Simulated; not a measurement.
# Pressure against volume in Cd₂Cu₂O

It was reached by relaxing an invented guess, and it needn't be the stable form of this composition.

Level of theory: DFT PBE, scalar-relativistic, plane waves, PAW. Cutoff 420 eV, Γ-centred 12×12×4 mesh (5-atom cell), Gaussian smearing of 0.10 eV, no spin polarisation.

```
Cd Cu O
1.0
     3.17424    0.00000    0.00000
    -1.58712    2.74897    0.00000
     0.00000    0.00000    8.70449
Cd Cu O
2 2 1
Direct
  0.33333 0.66667 0.17116
  0.66667 0.33333 0.82884
  0.66667 0.33333 0.40388
  0.33333 0.66667 0.59612
  0.00000 0.00000 0.00000
```

The cell was set to several volumes, with shape and atoms relaxed at each where symmetry leaves them free. Pressure is positive in compression, and energies count from the lowest row. No row has a gap on its mesh.

| row | V (Å³/atom) | P (GPa) | ΔE (meV/atom) |
| --- | --- | --- | --- |
| 1 | 13.368 | 14.14 | 72.1 |
| 2 | 13.824 | 9.76 | 38.2 |
| 3 | 14.279 | ? | ? |
| 4 | 14.735 | 2.71 | 3.8 |
| 5 | 15.191 | 0.02 | 0.0 |
| 6 | 15.647 | -2.19 | 3.0 |
| 7 | 16.102 | -4.09 | 11.9 |
| 8 | 16.710 | -6.15 | 31.5 |

Question: Find B = −V·ΔP/ΔV from rows 4 and 6 and from rows 1 and 2, and from the two its slope B′ and its value B0 at zero pressure.

Answer: Rows 4 and 6 give −(14.735 + 15.647)/2 × (-2.19 − (2.71))/(15.647 − 14.735) = 81.6 GPa at a mean pressure of 0.26 GPa. Rows 1 and 2 give −(13.368 + 13.824)/2 × (9.76 − (14.14))/(13.824 − 13.368) = 130.6 GPa at a mean pressure of 11.95 GPa. So B′ = (130.6 − 81.6)/(11.95 − (0.26)) = 4.19 and B0 = 81.6 − 4.19 × (0.26) = 80.5 GPa. A third-order Birch–Murnaghan fit to all the energies gives B0 = 81.4 GPa and B′ = 4.8.

Question: Estimate the pressure and energy of row 3.

Answer: From row 5, V0 = 15.191 × (1 + (0.02)/80.5) = 15.195 Å³/atom. Murnaghan's form P = (B0/B′)·[(V0/V)^B′ − 1] gives (80.5/4.19) × [(15.195/14.279)^4.19 − 1] = 5.72 GPa; the computed pressure is 5.95 GPa, so the estimate is off by -0.23 GPa. The work of compression from row 4, with the mean of the two pressures, gives ΔE = 3.8 + (5.72 + 2.71)/2 × (14.735 − 14.279)/160.2 × 1000 = 15.8 meV/atom (1 eV/Å³ = 160.2 GPa); the computed value is 15.9 meV/atom.

No Hubbard U is applied to the 3d shell of Cu. All volumes keep the k mesh of the relaxed cell. Symmetry constrained the relaxation, so the result can be a saddle point.

Wall times with 5 atoms in the input, where recorded: PBE cell relaxation (2 runs), 47 to 72 s each; PBE fixed-volume relaxation (7 runs), 73 s to 1.7 min each. They ran on one thread of Arm Neoverse V2. Launch command: `dft run input.yaml --threads 1 --pin off --max-ram 2560MiB --backend cpu --events-out ev --progress --plain --runs-dir out`. This isn't a like-for-like benchmark. The hosts were shared with other jobs. The program was a development build.
